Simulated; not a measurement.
Notes on PbCl$_{2}$

```
CELL_PARAMETERS angstrom
7.70766 0.00000 0.00000
0.00000 9.12409 0.00000
0.00000 0.00000 4.52561
ATOMIC_POSITIONS crystal
Cl 0.85760 0.07780 0.25000
Cl 0.14240 0.92220 0.75000
Cl 0.35760 0.42220 0.25000
Cl 0.64240 0.57780 0.75000
Cl 0.48070 0.83760 0.25000
Cl 0.51930 0.16240 0.75000
Cl 0.98070 0.66240 0.25000
Cl 0.01930 0.33760 0.75000
Pb 0.26570 0.08840 0.25000
Pb 0.73430 0.91160 0.75000
Pb 0.76570 0.41160 0.25000
Pb 0.23430 0.58840 0.75000
```

Method: PBEsol, no spin polarisation; PAW, plane waves to 420 eV, 4×3×6 Γ-centred mesh, fermi-dirac occupations (width 0.0209 eV), atoms fixed.

(1) What is the formation energy?

(2) Where is the largest force?

(3) Give the Bader charges.

(4) What is the band gap?

(5) Is the cell too large or too small?

(6) Describe some of the short contacts.

(7) What is the character of the valence top and the conduction bottom?

Origin: a known structure type with other elements, at an estimated volume, so it need not be a known compound. Caveats: no spin-orbit coupling, which can shift this gap by tenths of an eV.

Results:

(1) -1.20 eV an atom against the elements' usual phases (free molecules for gases, crystals otherwise, with no correction for O₂ or N₂), so it is bound against them; other compounds may still compete. Relaxing would lower it.

(2) The largest is on Cl5 (and as large on other atoms): 0.16 eV/Å, components (0.05, 0.15, 0.00). It makes 56° with the line to a nearest neighbour, Pb9 at 2.83 Å.

(3) Bader charges in e: Pb +1.28, Cl -0.64. In the mean Pb gives up most and Cl takes most.

(4) The gap is 3.72 eV, indirect (the least direct gap found is 3.85 eV). A semilocal functional usually gives too small a gap.

(5) The pressure is -1.3 GPa (compression positive), so with the atoms held at these fractions the cell would first shrink.

(6) Cl–Pb at 2.83 Å: least valence density 0.26 e/Å³ and ELF 0.23 there. Both are smooth PAW fields, read partly inside the augmentation spheres.

(7) Within 0.7 eV of the edges, the states project mainly on Cl p (89 %) below the gap and on Pb p (76 %) above it.

The run behind this (12 atoms in its input) took 2 min of wall time on one thread (processor not recorded). The program was a development build.
